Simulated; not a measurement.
Level of theory: DFT PBE, scalar-relativistic, plane waves, PAW. Settings: cutoff 420 eV, Γ-centred meshes spaced at most about 0.3 Å⁻¹, and about 0.25 Å⁻¹ or finer for metals (2π included), Gaussian smearing. No spin polarisation.

Temperature and zero-point effects are left out.

Compare these two cells of Mg3TlF, each relaxed at this level.

1. Space group Pm-3m (No. 221), cubic, a = 4.616 Å. Mg is surrounded by 2 F at 2.31 Å, 4 Tl at 3.26 Å and 8 Mg at 3.26 Å; around Tl lie 12 Mg at 3.26 Å; F is surrounded by 6 Mg at 2.31 Å.

2. Space group Pm-3m (No. 221), cubic, a = 5.316 Å. Mg has 2 Tl at 2.66 Å, 4 F at 3.76 Å and 8 Mg at 3.76 Å; Tl is surrounded by 6 Mg at 2.66 Å; F has 12 Mg at 3.76 Å (long contacts).

Task: Which placement of the atoms is lower in energy, and by how much?

Result: Cell 1 is lower, by 0.54 eV/atom. The two share one framework of sites and differ in which element sits where. Cell 1 has the antiperovskite type, space group Pm-3m (No. 221), 19.7 Å³/atom and no gap on its mesh; cell 2 has the antiperovskite type, space group Pm-3m (No. 221), 30.0 Å³/atom and a gap of 0.61 eV. Counting Mg or Tl atoms around F (for each partner element, those within 1.25 times its shortest distance or 1.15 times the sum of covalent radii, where it is the nearest in units of that sum or under 1.3; the shortest distance is added where it is long for a bond), cell 1 has F 6 and cell 2 has F 12 from 3.8 Å. The denser one is the lower, and pressure would at first widen the difference. Both come from invented guesses.

These runs have no spin–orbit coupling, which can matter for Tl. Kohn–Sham gaps at this level usually fall short of measured ones. The missing spin–orbit coupling can work the other way here.
